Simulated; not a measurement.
## 5 guesses for IrPt₂ and where they end

Theory: DFT PBE, scalar-relativistic, plane waves, PAW. All cells share a 420 eV cutoff and Γ-centred k meshes spaced about 0.3 Å⁻¹ or finer (0.25 for metals, 2π included). Collinear spin in cells that started with moments and kept them past the coarse steps, no spin elsewhere.

Each guess was relaxed in cell and atoms at zero pressure, within the symmetry of its start. These are static total energies at zero pressure. Coordination counts all near atoms (those within 1.25 times the shortest distance at each site).

| guess | made from | start group | V start (Å³/atom) | end group | V end (Å³/atom) | coordination at the end | gap on mesh (eV) | E over the lowest end (meV/atom) |
| --- | --- | --- | --- | --- | --- | --- | --- | --- |
| 1 | a cell proposed by chemical analogy | Immm | 14.7 | Immm | 15.2 | Ir 12, Pt 12 | 0 | 81 |
| 2 | a cell proposed by chemical analogy | P4/nmm | 14.7 | P4/nmm | 15.3 | Ir 12, Pt 12 | 0 | 0 |
| 3 | a cell proposed by chemical analogy | P-3m1 | 14.7 | P-3m1 | 15.3 | Ir 12, Pt 12 | 0 | 3 |
| 4 | a cell proposed by chemical analogy | I4/mmm | 14.7 | I4/mmm | 15.3 | Ir 12, Pt 12 | 0 | 67 |
| 5 | a cell proposed by chemical analogy | P-3m1 | 14.7 | ? | ? | ? | ? | ? |

Guess 5 as it starts:

```cif
data_structure
_symmetry_space_group_name_H-M 'P-3m1'
_symmetry_Int_Tables_number 164
_cell_length_a 2.7500
_cell_length_b 2.7500
_cell_length_c 6.7400
_cell_angle_alpha 90.000
_cell_angle_beta 90.000
_cell_angle_gamma 120.000
_cell_volume 44.14
loop_
_atom_site_label
_atom_site_type_symbol
_atom_site_symmetry_multiplicity
_atom_site_Wyckoff_symbol
_atom_site_fract_x
_atom_site_fract_y
_atom_site_fract_z
_atom_site_occupancy
Ir1 Ir 1 a 0.00000 0.00000 0.00000 1
Pt1 Pt 2 d 0.33333 0.66667 0.33333 1
```

Q: Predict the end of this guess and its energy over the lowest end.

A: It ends in Ir and Pt ordered on fcc sites, space group P-3m1 (No. 164), with a = 2.795 Å, c = 6.764 Å, 15.3 Å³/atom and no gap; its coordination is Ir 12, Pt 12. It lies 54 meV/atom over the lowest end, above guess 3 and below guess 4. Counting all near atoms, this end and the lowest (guess 2) both have Ir 12, Pt 12.

```cif
data_structure
_symmetry_space_group_name_H-M 'P-3m1'
_symmetry_Int_Tables_number 164
_cell_length_a 2.7953
_cell_length_b 2.7953
_cell_length_c 6.7642
_cell_angle_alpha 90.000
_cell_angle_beta 90.000
_cell_angle_gamma 120.000
_cell_volume 45.77
loop_
_atom_site_label
_atom_site_type_symbol
_atom_site_symmetry_multiplicity
_atom_site_Wyckoff_symbol
_atom_site_fract_x
_atom_site_fract_y
_atom_site_fract_z
_atom_site_occupancy
Ir1 Ir 1 a 0.00000 0.00000 0.00000 1
Pt1 Pt 2 d 0.33333 0.66667 0.32843 1
```

Formation energies are uncorrected and refer to the elements' standard structures at the same level.

Q: Is the lowest end bound against the elements?

A: Too close to call: its formation energy is +0.01 eV/atom. The formation energy is too near zero to say whether this cell lies below the elements.

The k mesh leaves some 4 meV/atom of noise in the energy of each metallic cell. These runs have no spin–orbit coupling, which can matter for Ir and Pt. Cells relaxed within their symmetry can be saddle points. A lower structure may well exist outside this small set. Some candidate types were left out of the draw beforehand, so a known form may be missing.

Time and hardware: 10 of the runs behind this (PBE cell relaxation; inputs of 3 to 6 atoms) took 6.4 s to 2 min of wall time each (median 45 s), on one thread of Intel Xeon Platinum 8488C (Sapphire Rapids). Launch command: `dft run input.yaml --threads 1 --pin off --max-ram 2560MiB --backend cpu --events-out ev --progress --plain --runs-dir out`. The hosts were shared with other jobs. The program was a development build.
